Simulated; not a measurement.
## Two states of CoGeAsF

```
Ge Co As F
1.0
     3.74873   -0.07967    0.00785
    -0.07967    3.73822   -0.01750
     0.01638   -0.03649    7.89125
Ge Co As F
2 2 2 2
Direct
  0.22968 0.22329 0.13428
  0.75423 0.73814 0.86148
  0.76335 0.24793 0.50819
  0.23288 0.75463 0.48580
  0.25389 0.21914 0.65063
  0.73211 0.71879 0.33574
  0.74452 0.26052 0.98324
  0.24383 0.70115 0.99205
```

Method: PBE, with U_eff = 5.18 eV on Co d (all-electron-ortho-atomic projectors); PAW, plane waves to 420 eV, 5×5×3 (shifted by 0, 0.5, 0.5 steps) mesh, fermi-dirac occupations (width 0.1 eV), atoms fixed.

State A: Co3 up, Co4 down (collinear spin). State B: Co3 up, Co4 up (collinear spin).

Question: Which state is lower, and how do they differ?

Answer: State A is lower by 4.4 meV an atom at zero smearing. So small a gap isn't resolved on this mesh where a state is a metal.

```
state  free energy (meV/atom)  largest moment in a small sphere (μB)  net moment (μB/cell)  gap on mesh (eV)  pressure (GPa)  largest force (eV/Å)
    A                     0.0                                   1.59                  0.00             metal            29.8                  4.35
    B                     4.4                                   1.43                  2.61             metal            28.4                  4.06
```

Origin: a cell with some sites substituted, so it need not be a known compound. Caveats: another magnetic order, which this cell may not hold, can open a gap; the k mesh is coarse if the cell is a metal; atoms or cell far from equilibrium.

Of two timed runs behind this (inputs of 8 atoms), the shorter needed 3.3 min of wall time and the longer 3.5 min, on one thread (processor not recorded). The program was a development build.
